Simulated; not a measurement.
Method: DFT PBE, scalar-relativistic, plane waves, PAW. All cells share a 420 eV cutoff and Γ-centred k meshes spaced about 0.3 Å⁻¹ or finer (0.25 for metals, 2π included). No spin polarisation.

These are static total energies at zero pressure.

Two forms of Be₃Te₂O were relaxed alike.

A.

```yaml
crystal:
  lattice:
    - [6.18934, 0.00000, 0.00000]
    - [-3.09467, 5.36013, 0.00000]
    - [0.00000, 0.00000, 5.68587]
  atoms:
    - { symbol: Be, position: [0.74945, 0.00000, 0.00000] }
    - { symbol: Be, position: [0.00000, 0.74945, 0.00000] }
    - { symbol: Be, position: [0.25055, 0.25055, 0.00000] }
    - { symbol: Te, position: [0.33333, 0.66667, 0.00000] }
    - { symbol: Te, position: [0.66667, 0.33333, 0.00000] }
    - { symbol: O, position: [0.00000, 0.00000, 0.00000] }
```

B.

```yaml
crystal:
  lattice:
    - [5.46469, -3.04362, 0.00000]
    - [5.46469, 3.04362, 0.00000]
    - [0.00000, 0.00000, 5.81170]
  atoms:
    - { symbol: Be, position: [0.84440, 0.40346, 0.92274] }
    - { symbol: Be, position: [0.59654, 0.15560, 0.92274] }
    - { symbol: Be, position: [0.09316, 0.90684, 0.81369] }
    - { symbol: Be, position: [0.40346, 0.84440, 0.42274] }
    - { symbol: Be, position: [0.15560, 0.59654, 0.42274] }
    - { symbol: Be, position: [0.90684, 0.09316, 0.31369] }
    - { symbol: Te, position: [0.16566, 0.51787, 0.00687] }
    - { symbol: Te, position: [0.51787, 0.16566, 0.50687] }
    - { symbol: Te, position: [0.48213, 0.83434, 0.00687] }
    - { symbol: Te, position: [0.83434, 0.48213, 0.50687] }
    - { symbol: O, position: [0.86102, 0.13898, 0.99710] }
    - { symbol: O, position: [0.13898, 0.86102, 0.49710] }
```

Question: Which would you expect to be lower, and how large is the difference?

Answer: A is lower, by 6 meV/atom. A has space group P-62m (No. 189), 31.4 Å³/atom and a gap of 2.31 eV on its mesh; B has space group Cmc2_1 (No. 36), 16.1 Å³/atom and a gap of 1.47 eV. Counting O or Te atoms around Be (for each partner element, those within 1.25 times its shortest distance or 1.15 times the sum of covalent radii, where it is the nearest in units of that sum or under 1.3), A has Be 3 and B has Be 4. In A, Be is surrounded by 1 O at 1.55 Å and 2 Te at 2.36 Å; Te has 3 Be at 2.36 Å; O has 3 Be at 1.55 Å. In B, Be on a site of symmetry 1 is surrounded by 1 O at 1.66 Å and 3 Te at 2.46–2.51 Å; around Te lie 4 Be at 2.46–2.51 Å; O has 2 Be at 1.66 Å and 2 Be at 1.77–1.86 Å; 1 more site not described. Both come from trial cells of a structure search, whose lowest cell (Cm, 18.6 Å³/atom) lies 88 meV/atom below the lower of the two.

No dispersion correction is applied, so the spacing and binding between layers, chains or molecules are poorly described (P-62m), and this can change margins and order among such cells. Spin–orbit coupling, which can matter for Te, is left out. Kohn–Sham gaps at this level usually fall short of measured ones. The missing spin–orbit coupling can work the other way here. With atoms moved at random, B (by 87 meV/atom) fell into a lower structure. A had no clear such test and can be a saddle point. Some candidate types were left out of the draw beforehand, so a known form may be missing.

Timing: 3 of the runs behind this (PBE cell relaxation; inputs of 6 to 12 atoms) took 3.7 to 15 min of wall time each, on one thread of Intel Xeon at 2.5 GHz (Skylake/Cascade Lake). Launch command: `dft run input.yaml --threads 1 --pin off --max-ram 2560MiB --backend cpu --events-out ev --progress --plain --runs-dir out`. The hosts were shared, and the program was a development build.
